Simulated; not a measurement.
NaCl, h-MgO type at its r2SCAN geometry, run in a PAW code at 4 levels of theory. The cell comes from a prototype generator: it can be a known phase or a hypothetical one. Spin polarisation is off.

The LDA input:
```yaml
crystal:
  lattice:
    - [4.7210556121, 0.0, 0.0]
    - [-2.360527806, 4.0885540927, 0.0]
    - [0.0, 0.0, 5.5697677277]
  atoms:
    - { symbol: Na, position: [0.3333333333, 0.6666666667, 0.25] }
    - { symbol: Na, position: [0.6666666667, 0.3333333333, 0.75] }
    - { symbol: Cl, position: [0.6666666667, 0.3333333333, 0.25] }
    - { symbol: Cl, position: [0.3333333333, 0.6666666667, 0.75] }
kpoints:
  mp_grid: { grid: [6, 6, 6] }
  band_path:
    path:
      - [0.0, 0.0, 0.0]
      - [0.5, 0.0, 0.0]
      - [0.3333333333, 0.3333333333, 0.0]
      - [0.0, 0.0, 0.5]
      - [0.5, 0.0, 0.5]
      - [0.3333333333, 0.3333333333, 0.5]
    npoints: 1
hamiltonian:
  xc: lda
scf:
  occupations: { method: fixed }
  n_extra_bands: 5
output:
  forces: true
  stress: true
  eigenvalues: true
```

Main results, then, where recorded, the levels near the gap in eV from the Fermi energy (columns number the bands from 0), one row a point of the path (Γ, M, K, A, L, H):
```
Crystal: 4 atoms, lattice volume = 107.509 Å³
Symmetry: 24 space group operations
Space group: P63/mmc (ITA 194)
```
```
Basis set: ecut = 420 eV, 2089 PW (Γ)
k-points: 28 of 216
SCF converged after 7 iterations
Free energy (F): -5028.347304 eV
Fermi energy:    -0.397391 eV
--- Stress (GPa, compression-positive) ---
       -1.430568       0.000000       0.000000
        0.000000      -1.430568       0.000000
        0.000000       0.000000      -1.764199
  P = ⅓ Tr σ = -1.5418 GPa (-15.418 kbar)
```
```tsv
band_12	band_13	band_14	band_15	band_16	band_17	band_18
-0.809	-0.326	-0.326	0.000	4.435	7.294	9.425
-1.028	-0.823	-0.540	-0.230	6.893	7.233	8.454
-0.955	-0.783	-0.783	-0.335	7.175	7.925	8.175
-0.575	-0.575	-0.575	-0.575	6.261	6.261	9.322
-0.669	-0.669	-0.272	-0.272	6.969	6.969	9.526
-0.923	-0.923	-0.137	-0.137	7.704	7.704	8.451
```

The LDA gap is direct at Γ: 4.44 eV.

Question: In the first input these blocks are replaced (the band path and keys that only write files left aside):
```yaml
hamiltonian:
  xc: r2scan
```
What comes out?

Answer:
```
Basis set: ecut = 500 eV, 2727 PW (Γ)
k-points: 28 of 216
SCF converged after 6 iterations
Free energy (F): -5152.418247 eV
Fermi energy:    -0.571306 eV
--- Stress (GPa, compression-positive) ---
        0.009311       0.000000       0.000000
        0.000000       0.009311       0.000000
        0.000000       0.000000       0.035451
  P = ⅓ Tr σ = 0.0180 GPa (0.180 kbar)
```
```tsv
band_12	band_13	band_14	band_15	band_16	band_17	band_18
-0.801	-0.334	-0.334	0.000	5.461	8.442	10.440
-0.998	-0.778	-0.521	-0.236	7.722	8.442	9.328
-0.906	-0.759	-0.759	-0.335	7.970	8.790	9.429
-0.575	-0.575	-0.575	-0.575	7.238	7.238	10.330
-0.660	-0.660	-0.269	-0.269	7.880	7.880	10.764
-0.898	-0.898	-0.142	-0.142	8.532	8.532	9.575
```
With r2SCAN the gap is 5.46 eV and direct, at Γ. The mean stress is close to zero (0.02 GPa).

Question: Another run on the same cell gave
```
Basis set: ecut = 420 eV, 2089 PW (Γ)
k-points: 21 of 144
hybrid outer 1: dexx = +2.913e-2 eV, tail = 1.78e-4 eV
hybrid outer 2: dexx = +3.780e-6 eV, tail = 1.85e-7 eV, Δε = 9.53e-3 eV
hybrid outer 3: dexx = +2.597e-9 eV, tail = 1.21e-9 eV, Δε = 8.53e-5 eV, ΔF = 6.94e-18 eV/Å
hybrid SCF converged: 3 outer / 14 inner (+2 warm-up)
Free energy (F): -5143.754161 eV
Fermi energy:    -2.681196 eV
--- Stress (GPa, compression-positive) ---
        0.060567       0.000000       0.000000
        0.000000       0.060567       0.000000
        0.000000       0.000000       0.079620
  P = ⅓ Tr σ = 0.0669 GPa (0.669 kbar)
```
```tsv
band_12	band_13	band_14	band_15	band_16	band_17	band_18
-0.919	-0.372	-0.372	0.000	8.565	11.654	13.757
-1.136	-0.872	-0.591	-0.272	10.933	11.646	12.588
-1.017	-0.863	-0.863	-0.380	11.198	12.025	12.693
-0.654	-0.654	-0.654	-0.654	10.420	10.420	13.652
-0.751	-0.751	-0.298	-0.298	11.077	11.077	14.076
-1.002	-1.002	-0.162	-0.162	11.769	11.769	12.823
```
Which level of theory and mesh gave it?

Answer: It is DDH-PBE0, judged by the exchange loop and the size of the gap (a near hybrid could fit too), on 6×6×4; the blocks that differ from the first input, but for the band path:
```yaml
crystal:
  host: atoms
kpoints:
  mp_grid: { grid: [6, 6, 4] }
hamiltonian:
  xc:
    exchange: pbe
    correlation: pbe
    exx: { coeff: inverse_dielectric }
```
DDH-PBE0 gives a direct gap of 8.56 eV at Γ. The mean stress, +0.1 GPa, is small, and the program warns that its thresholds are loose for a hybrid's stress.

Question: In the first input these blocks are replaced (the band path and keys that only write files left aside):
```yaml
kpoints:
  mp_grid: { grid: [6, 6, 4] }
hamiltonian:
  xc: pbe0
```
What comes out?

Answer:
```
Basis set: ecut = 420 eV, 2089 PW (Γ)
k-points: 21 of 144
hybrid outer 1: dexx = +5.254e-3 eV, tail = 2.16e-5 eV
hybrid outer 2: dexx = +2.258e-7 eV, tail = 6.25e-9 eV, Δε = 2.68e-3 eV
hybrid SCF converged: 2 outer / 9 inner (+2 warm-up)
Free energy (F): -5141.566573 eV
Fermi energy:    -1.531758 eV
--- Stress (GPa, compression-positive) ---
        0.374328       0.000000       0.000000
        0.000000       0.374328       0.000000
        0.000000       0.000000       0.483008
  P = ⅓ Tr σ = 0.4106 GPa (4.106 kbar)
```
```tsv
band_12	band_13	band_14	band_15	band_16	band_17	band_18
-0.861	-0.349	-0.349	0.000	6.869	9.838	11.946
-1.072	-0.837	-0.559	-0.254	9.270	9.811	10.878
-0.974	-0.815	-0.815	-0.358	9.541	10.329	10.805
-0.614	-0.614	-0.614	-0.614	8.701	8.701	11.836
-0.707	-0.707	-0.283	-0.283	9.385	9.385	12.190
-0.952	-0.952	-0.151	-0.151	10.095	10.095	11.007
```
The PBE0 gap is direct at Γ: 6.87 eV. The mean stress, +0.4 GPa, is small, and the program warns that its thresholds are loose for a hybrid's stress.

Small level splittings and stresses of the hybrids carry the error of their coarser meshes.

Totals of different functionals can't be compared.

The meshes of the hybrids are coarse, so their gaps aren't converged to the digits shown.

Run times: 8 timed runs behind this (inputs of 4 atoms) needed 7.5 s to 7.2 min of wall time each (median 26 s), on 2 threads (processor not recorded). For example: LDA single point, 7.5 s; PBE band structure, 12 s; r2SCAN single point, 16 s; PBE relaxation, 17 s; r2SCAN relaxation, 34 s; PBE0 single point, 7.2 min. The times give a sense of scale, and aren't a controlled comparison. The program was a development build.
